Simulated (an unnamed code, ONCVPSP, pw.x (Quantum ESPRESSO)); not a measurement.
## manganese (Mn): does the ONCV potential hold in the solid?

* Element: manganese
* Generator: ONCVPSP 4.0.1.1 (patched build)
* Type: optimised norm-conserving Vanderbilt (ONCV)
* Functional: PBE
* Relativity: scalar-relativistic
* Frozen core: [Ar]
* Valence charge: 7
* Reference configuration: 3d5 4s2
* Partial waves: 4s: rc 2.25 bohr, ncon 3, nbas 7, qcut 3.1 1/bohr, 2 projectors, debl 2.6 Ha; p scattering state at 0.04 Ha: rc 2.25 bohr, ncon 5, nbas 9, qcut 3.4 1/bohr, 2 projectors, debl 3 Ha; 3d: rc 1.90 bohr, ncon 4, nbas 9, qcut 10.1 1/bohr, 2 projectors, debl 3.5 Ha
* Local potential: polynomial inside 1.55 bohr (lpopt 1, dvloc0 0 Ha)
* Core correction: none

Atomic tests: cutoffs needed: 33 Ha and 38 Ha (the cutoffs (Ha) at which the residual kinetic energy of the hardest occupied pseudo-wave falls to 1 and 0.1 mHa per electron); ghost test: no bound ghost flagged; GHOST(+) flagged for s at 70.5 eV, p at 117.0 eV; largest excitation error: +272 meV (all-electron minus pseudo) for 3d4 4s0, out of 4 test configurations.

Crystal test: diamond Mn in pw.x 7.5, no spin, 9³ k-points, Fermi–Dirac smearing 0.01 Ry, cutoffs 90/360 Ry. The reference is all-electron LAPW (unnamed code) with the same functional, mesh and smearing; V0 and B0 come from Birch–Murnaghan fits to the pressures at five volumes. Errors are pseudo minus all-electron; Δ is the rms difference of the E(V) curves that follow from these fits, minima aligned, over ±6 % about the mean V0. Mesh and smearing are coarse, so the numbers serve the comparison and aren't converged zero-temperature values; the lattice is a test structure that the element need not adopt. Spin polarisation and strong correlation are left out, which matters for this element.

All-electron: a0 = 4.953 Å (V0 = 15.19 Å³/atom), B0 = 143.7 GPa.

Q: How far does the potential miss the all-electron equation of state?

A: mean pressure error (GPa): -3.33; a0 (Å): 4.913; a0 error (%): -0.81; B0 error (%): -2.7; Δ (meV/atom): 11.5. The largest radius (2.25 bohr) exceeds half the bond length (2.03 bohr), so the spheres overlap, which is one possible source of error among others. This is a poor potential for the solid.

```csv
V (Å³/atom),P all-electron (GPa),P pseudo (GPa)
14.429,8.26,4.00
14.808,3.88,0.16
15.188,0.04,-3.23
15.568,-3.33,-6.20
15.947,-6.29,-8.83
```

Q: At the middle volume, how do free energy and pressure move when the wave cutoff is lowered (ecutrho kept at four times it)?

A:

```csv
cutoff (Ry),shift of F (meV/atom),shift of P (GPa)
40,+9616.8,-319.98
54,+1292.6,-83.18
72,+42.0,-3.84
```

The run at the middle volume (35 k-points, 11 iterations) took about 44 s on one core of a shared host (Neoverse-N1, 64 threads, 124 GiB, load 56).
